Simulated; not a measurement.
Input, command and steps of a relaxation.

```yaml
crystal:
  lattice:
    - [-2.2386453672, 2.9958560286, 2.7620404227]
    - [2.2386453672, -2.9958560286, 2.7620404227]
    - [2.2386453672, 2.9958560286, -2.7620404227]
  atoms:
    - { symbol: Be, position: [0.0629296018, 0.3741407963, 0.4370703982] }
    - { symbol: Be, position: [0.4370703982, 0.8741407963, 0.3112111945] }
    - { symbol: Be, position: [0.5629296018, 0.1258592037, 0.6887888055] }
    - { symbol: Be, position: [0.9370703982, 0.6258592037, 0.5629296018] }
    - { symbol: Ag, position: [0.5, 0.5, 0.0] }
    - { symbol: Ag, position: [0.0, 0.0, 0.0] }
basis:
  ecutwfc: 420
kpoints:
  mp_grid: { grid: [6, 6, 6] }
hamiltonian:
  xc: pbe
scf:
  occupations: { method: gaussian, width: 0.1 }
  lower_state_search: "off"
output:
  forces: true
  stress: true
  eigenvalues: true
relax:
  adjacent_minimum: "off"
  f_tol: 0.04
  max_steps: 70
  cell: { stress_tol: 0.4 }
```

```bash
dft run input.yaml --threads 1 --pin off --max-ram 2560MiB --backend cpu --events-out ev --progress --plain --runs-dir out
```

The calculation used an electronic-structure code, DFT PBE, scalar-relativistic, plane waves, PAW.

Of 16 frames 10 are shown, positions in Å and forces in eV/Å; the SCF threshold varies from step to step. Steps run on the plane waves of an earlier cell, with a Pulay correction in the pressure. The basis is chosen afresh for the last frame, the zero of the energies, and at times for earlier ones too; energy and pressure step there, also at an unchanged geometry. Here that happened at step 13 (-4 meV/atom, 0.5 GPa); the frames before carry an error of that size.

```xyz
6
Lattice="-2.2386 2.9959 2.7620 2.2386 -2.9959 2.7620 2.2386 2.9959 -2.7620" Properties=species:S:1:pos:R:3:forces:R:3 pbc="T T T" step=1 free_energy_over_end_meV_per_atom=2992.34 pressure_GPa=66.44
Be    1.6751    0.3771    0.0000   -3.7046   10.8026    0.0000
Be    1.6751   -0.3771    2.7620   -3.7046  -10.8026    0.0000
Be    0.5635    3.3729    0.0000    3.7046   10.8026    0.0000
Be    0.5635    2.6188    2.7620    3.7046  -10.8026    0.0000
Ag    0.0000    0.0000    2.7620    0.0000    0.0000    0.0000
Ag    0.0000    0.0000    0.0000    0.0000    0.0000    0.0000
6
Lattice="-2.4549 3.0317 2.7275 2.4549 -3.0317 2.7275 2.4549 3.0317 -2.7275" Properties=species:S:1:pos:R:3:forces:R:3 pbc="T T T" step=3 free_energy_over_end_meV_per_atom=1146.23 pressure_GPa=24.51
Be    1.8374    0.5688    0.0000    0.4190    4.8292    0.0000
Be    1.8374   -0.5688    2.7275    0.4190   -4.8292    0.0000
Be    0.6175    3.6005    0.0000   -0.4190    4.8292    0.0000
Be    0.6175    2.4629    2.7275   -0.4190   -4.8292    0.0000
Ag    0.0000    0.0000    2.7275    0.0000    0.0000    0.0000
Ag    0.0000    0.0000    0.0000    0.0000    0.0000    0.0000
6
Lattice="-2.5286 3.1237 2.6604 2.5286 -3.1237 2.6604 2.5286 3.1237 -2.6604" Properties=species:S:1:pos:R:3:forces:R:3 pbc="T T T" step=4 free_energy_over_end_meV_per_atom=519.32 pressure_GPa=7.91
Be    1.9521    0.7818    0.0000    0.9292    2.0672    0.0000
Be    1.9521   -0.7818    2.6604    0.9292   -2.0672    0.0000
Be    0.5765    3.9055    0.0000   -0.9292    2.0672    0.0000
Be    0.5765    2.3420    2.6604   -0.9292   -2.0672    0.0000
Ag    0.0000    0.0000    2.6604    0.0000    0.0000    0.0000
Ag    0.0000    0.0000    0.0000    0.0000    0.0000    0.0000
6
Lattice="-2.4357 3.4029 2.5528 2.4357 -3.4029 2.5528 2.4357 3.4029 -2.5528" Properties=species:S:1:pos:R:3:forces:R:3 pbc="T T T" step=6 free_energy_over_end_meV_per_atom=221.42 pressure_GPa=-1.30
Be    2.0631    1.1258    0.0000    0.3074   -0.2716    0.0000
Be    2.0631   -1.1258    2.5528    0.3074    0.2716    0.0000
Be    0.3727    4.5287    0.0000   -0.3074   -0.2716    0.0000
Be    0.3727    2.2771    2.5528   -0.3074    0.2716    0.0000
Ag    0.0000    0.0000    2.5528    0.0000    0.0000    0.0000
Ag    0.0000    0.0000    0.0000    0.0000    0.0000    0.0000
6
Lattice="-2.2119 3.6025 2.5701 2.2119 -3.6025 2.5701 2.2119 3.6025 -2.5701" Properties=species:S:1:pos:R:3:forces:R:3 pbc="T T T" step=8 free_energy_over_end_meV_per_atom=91.67 pressure_GPa=-2.80
Be    2.0485    1.2313    0.0000    0.3115   -0.2995    0.0000
Be    2.0485   -1.2313    2.5701    0.3115    0.2995    0.0000
Be    0.1633    4.8338    0.0000   -0.3115   -0.2995    0.0000
Be    0.1633    2.3711    2.5701   -0.3115    0.2995    0.0000
Ag    0.0000    0.0000    2.5701    0.0000    0.0000    0.0000
Ag    0.0000    0.0000    0.0000    0.0000    0.0000    0.0000
6
Lattice="-2.0999 3.5514 2.6516 2.0999 -3.5514 2.6516 2.0999 3.5514 -2.6516" Properties=species:S:1:pos:R:3:forces:R:3 pbc="T T T" step=9 free_energy_over_end_meV_per_atom=13.47 pressure_GPa=0.69
Be    2.0857    1.1721    0.0000    0.0569   -0.0550    0.0000
Be    2.0857   -1.1721    2.6516    0.0569    0.0550    0.0000
Be    0.0142    4.7234    0.0000   -0.0569   -0.0550    0.0000
Be    0.0142    2.3793    2.6516   -0.0569    0.0550    0.0000
Ag    0.0000    0.0000    2.6516    0.0000    0.0000    0.0000
Ag    0.0000    0.0000    0.0000    0.0000    0.0000    0.0000
6
Lattice="-2.0739 3.5461 2.7534 2.0739 -3.5461 2.7534 2.0739 3.5461 -2.7534" Properties=species:S:1:pos:R:3:forces:R:3 pbc="T T T" step=11 free_energy_over_end_meV_per_atom=4.37 pressure_GPa=-0.06
Be    2.0727    1.1744    0.0000    0.0053    0.0182    0.0000
Be    2.0727   -1.1744    2.7534    0.0053   -0.0182    0.0000
Be    0.0011    4.7205    0.0000   -0.0053    0.0182    0.0000
Be    0.0011    2.3717    2.7534   -0.0053   -0.0182    0.0000
Ag    0.0000    0.0000    2.7534    0.0000    0.0000    0.0000
Ag    0.0000    0.0000    0.0000    0.0000    0.0000    0.0000
6
Lattice="-2.0580 3.5625 2.7696 2.0580 -3.5625 2.7696 2.0580 3.5625 -2.7696" Properties=species:S:1:pos:R:3:forces:R:3 pbc="T T T" step=13 free_energy_over_end_meV_per_atom=0.17 pressure_GPa=0.46
Be    2.0580    1.1927    0.0000   -0.0003   -0.0251    0.0000
Be    2.0580   -1.1927    2.7696   -0.0003    0.0251    0.0000
Be   -0.0001    4.7552    0.0000    0.0003   -0.0251    0.0000
Be   -0.0001    2.3698    2.7696    0.0003    0.0251    0.0000
Ag    0.0000    0.0000    2.7696    0.0000    0.0000    0.0000
Ag    0.0000    0.0000    0.0000    0.0000    0.0000    0.0000
6
Lattice="-2.0545 3.5819 2.7697 2.0545 -3.5819 2.7697 2.0545 3.5819 -2.7697" Properties=species:S:1:pos:R:3:forces:R:3 pbc="T T T" step=14 free_energy_over_end_meV_per_atom=0.11 pressure_GPa=0.04
Be    2.0546    1.1951    0.0000   -0.0002    0.0403    0.0000
Be    2.0546   -1.1951    2.7697   -0.0002   -0.0403    0.0000
Be    0.0000    4.7770    0.0000    0.0002    0.0403    0.0000
Be    0.0000    2.3869    2.7697    0.0002   -0.0403    0.0000
Ag    0.0000    0.0000    2.7697    0.0000    0.0000    0.0000
Ag    0.0000    0.0000    0.0000    0.0000    0.0000    0.0000
6
Lattice="-2.0573 3.5765 2.7730 2.0573 -3.5765 2.7730 2.0573 3.5765 -2.7730" Properties=species:S:1:pos:R:3:forces:R:3 pbc="T T T" step=16 free_energy_over_end_meV_per_atom=0.00 pressure_GPa=0.01
Be    2.0572    1.1965    0.0000    0.0000    0.0021    0.0000
Be    2.0572   -1.1965    2.7730    0.0000   -0.0021    0.0000
Be    0.0000    4.7730    0.0000    0.0000    0.0021    0.0000
Be    0.0000    2.3800    2.7730    0.0000   -0.0021    0.0000
Ag    0.0000    0.0000    2.7730    0.0000    0.0000    0.0000
Ag    0.0000    0.0000    0.0000    0.0000    0.0000    0.0000
```

The start is a random arrangement. At the end the space group is P6/mmm (tolerance 0.05 Å).

It took 87 s on 1 thread of Arm Neoverse V1, with other jobs on the host, peak memory 0.4 GiB.

The k mesh is coarse.